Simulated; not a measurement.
**Is this AlIn3Sb4 structure stable?**

It was reached by relaxing an invented guess, and it needn't be the stable form of this composition.

Theory: DFT PBE, scalar-relativistic, plane waves, PAW. The final run on the 8-atom cell used 420 eV, a Γ-centred 6×6×6 mesh, 0.10 eV smearing and no spin polarisation.

```
CELL_PARAMETERS angstrom
6.52731 0.00000 0.00000
0.00000 6.52731 0.00000
0.00000 0.00000 6.52731
ATOMIC_POSITIONS crystal
Al 0.50000 0.50000 0.50000
In 0.00000 0.50000 0.00000
In 0.00000 0.00000 0.50000
In 0.50000 0.00000 0.00000
Sb 0.25901 0.74099 0.74099
Sb 0.25901 0.25901 0.25901
Sb 0.74099 0.74099 0.25901
Sb 0.74099 0.25901 0.74099
```

Formation energies are uncorrected and refer to the elements' standard structures at the same level.

Q: These tests were run: energy against the elements; phonons at Γ; elastic tensor. What do they show?

A:

```json
{"test": "energy against the elements", "result": "−0.13 eV/atom"}
{"test": "phonons at Γ", "result": "lowest optical mode 38 cm⁻¹"}
{"test": "elastic tensor", "result": "least eigenvalue 27 GPa"}
```

It fails none of these tests. Whether a mixture of other phases lies lower isn't tested here. Phonons away from Γ weren't computed.

These runs have no spin–orbit coupling, which can matter for Sb. The run for the phonons used a 6×6×6 k mesh and Fermi–Dirac smearing of 0.15 eV. The run for the elastic tensor used a 6×6×6 k mesh and Fermi–Dirac smearing of 0.15 eV.

Wall time of the runs, where recorded: PBE single point (8 atoms), 3.9 s; PBE cell relaxation (8 atoms), 17 s; PBE phonon run, 5.9 min; PBE elastic-constant run (8 atoms), 6.4 min. They ran on 4 threads of Intel Xeon Platinum 8488C (Sapphire Rapids). This isn't a like-for-like benchmark. The hosts were shared, and the program was a development build.
